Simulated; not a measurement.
Elements on the sites of an ideal diamond lattice, at a guessed lattice constant:

```
CELL_PARAMETERS angstrom
3.11030 3.11030 6.22060
-3.11030 -3.11030 6.22060
9.33090 -6.22060 3.11030
ATOMIC_POSITIONS crystal
Ge 0.20000 0.00000 0.60000
Ge 0.40000 0.00000 0.20000
Ge 0.30000 0.50000 0.40000
Ge 0.50000 0.50000 0.00000
Ge 0.90000 0.50000 0.20000
Ge 0.57500 0.87500 0.60000
Ge 0.47500 0.37500 0.80000
Ge 0.97500 0.87500 0.80000
Ge 0.77500 0.87500 0.20000
Ge 0.07500 0.37500 0.60000
Sn 0.10000 0.50000 0.80000
Sn 0.60000 0.00000 0.80000
Sn 0.00000 0.00000 0.00000
Sn 0.80000 0.00000 0.40000
Sn 0.70000 0.50000 0.60000
Sn 0.37500 0.87500 0.00000
Sn 0.67500 0.37500 0.40000
Sn 0.17500 0.87500 0.40000
Sn 0.87500 0.37500 0.00000
Sn 0.27500 0.37500 0.20000
```

Cell and atoms were relaxed without symmetry on coarser meshes and computed once more. Computed with DFT PBEsol, scalar-relativistic, plane waves, PAW.

Plane waves to 420 eV, a k mesh through Γ of 5×5×3 on the computed 20-atom cell and Gaussian smearing (0.02 eV); no spin polarisation.

The relaxation ran on 2×2×2 (shifted) k points with a smearing of 0.1 eV, from sites shaken by 0.02 Å.

Task: What does the relaxation give?

Result: A volume of 28.57 Å³/atom and no gap on the mesh. It lies 0.05 eV/atom above the elements' standard states (static lattices, no corrections for gases). The atoms leave their sites by 0.13 Å (root mean square) and 0.20 Å at most, and the cell stretches by up to 1.2 % at fixed volume.

```xyz
20
Lattice="3.0916 3.0871 6.0366 -3.0908 -3.0960 6.0406 9.1983 -6.1097 3.0243" Properties=species:S:1:pos:R:3 pbc="T T T"
Ge    6.1612   -3.0778    3.1211
Ge    0.0969   -3.0593    9.0438
Ge    3.1138   -3.0988    5.9491
Ge    9.2045   -6.1071    8.9851
Ge    3.0089   -0.0552    9.0574
Ge    4.5286   -4.6790   10.5494
Ge    7.7380   -4.6407    7.6651
Ge    7.5422   -4.4719   13.6941
Ge    1.5092   -1.5151   10.4051
Ge    4.6129   -4.4671    4.5583
Sn    6.0327   -6.0196    6.1616
Sn    9.1486   -2.9856    6.1411
Sn    9.1837   -6.1093   14.9687
Sn    3.0234   -3.0321   11.9415
Sn    6.2134   -3.1155    9.1728
Sn   -1.4386   -1.5307    7.5400
Sn    4.5358   -1.5582    7.5375
Sn    1.6407   -4.6099    7.5567
Sn    1.4887    1.4797    7.5545
Sn    1.5497   -1.5493    4.4652
```

The final mesh leaves forces up to 0.12 eV/Å and stresses up to 0.6 GPa: the relaxation ran on a coarser mesh, so the cell's shape, its bonds and its energy belong partly to that mesh.

The smearing is narrow for a metal on this mesh.

Cost: 2 runs of about 10 core-minutes in all (earlier runs that led there not counted), on Intel Xeon Platinum 8488C (Sapphire Rapids) (shared hosts).